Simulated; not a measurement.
Ribbons are cut from the relaxed WS2 monolayer (P-6m2, bond 2.40 Å, gap on the mesh 1.94 eV); N counts dimer lines (armchair) or zigzag chains, and the edge energy is per length, the mean of both edges over the sheet.

Computed with DFT PBEsol, scalar-relativistic, plane waves, PAW.

Cutoff 420 eV, Gaussian smearing of 0.05 eV, energies at zero smearing, symmetry of each start kept, no spin polarisation.

Task: Order these by edge energy, lowest first.
A. armchair, N = 7
B. zigzag, N = 4

Result: B (0.841 eV/Å), A (0.865 eV/Å).

```csv
start,atoms,k mesh,edge energy (eV/Å),period (Å),gap on the mesh (eV),highest filled level or Fermi level under vacuum (eV)
"zigzag, N = 4",12,1×1×17,0.841,3.085,0,5.32
"armchair, N = 7",21,1×1×6,0.865,5.388,0.37,-
```

A dash: not computed, or not clear enough to read.

Spin-orbit coupling is left out, which matters for the bands of heavy elements.

Edges run without spin may have a lower magnetic state.

Cost: 2 runs of about 16 core-minutes in all, on Intel Xeon Platinum 8259CL (Skylake/Cascade Lake) (shared hosts).